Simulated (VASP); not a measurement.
# ZrO: self-consistent run

ZrO, molecule in box, 2 atoms in the cell. MS2; PAW potentials O, Zr_sv (PBE set).

What the run is for: forces.

## Input

INCAR:
```
ALGO = Normal
EDIFF = 1E-6
EFERMI = MIDGAP
ENCUT = 720
GGA_COMPAT = False
ISIF = 0
ISMEAR = 0
LASPH = True
LCHARG = False
LMIXTAU = True
LREAL = Auto
LWAVE = False
METAGGA = MS2
NBANDS = 29
NELM = 120
NELMDL = -8
PREC = Accurate
ROPT = -0.00025 -0.00025
SIGMA = 0.03
```

KPOINTS:
```
k-points
0
Gamma
  1 1 1
```

POSCAR:
```
ZrO
1.0
    9.0000000000      0.0000000000      0.0000000000
    0.0000000000      9.0000000000      0.0000000000
    0.0000000000      0.0000000000     11.0000000000
O Zr
1 1
Direct
    0.5014444400      0.5023333300      0.4252909100
    0.5014444400      0.5023333300      0.5854363600
```

Commands:
```
cat potpaw_PBE.64/O/POTCAR potpaw_PBE.64/Zr_sv/POTCAR > POTCAR
mpirun -np 1 vasp_gam > vasp.out
```

## Result

- Gap on the mesh (eV): 0.370
- Fermi level (eV): -4.108

Levels at the zone centre (eV from the valence top there):

| 1 | 2 | 3 |
|---|---|---|
| -3.765 | 0.000 | 0.370 |

The largest force is 2.119 eV/A.

VASP 6.6.1 took 314 s on 1 core (AMD EPYC 9R45 (Zen 5)), a shared host.
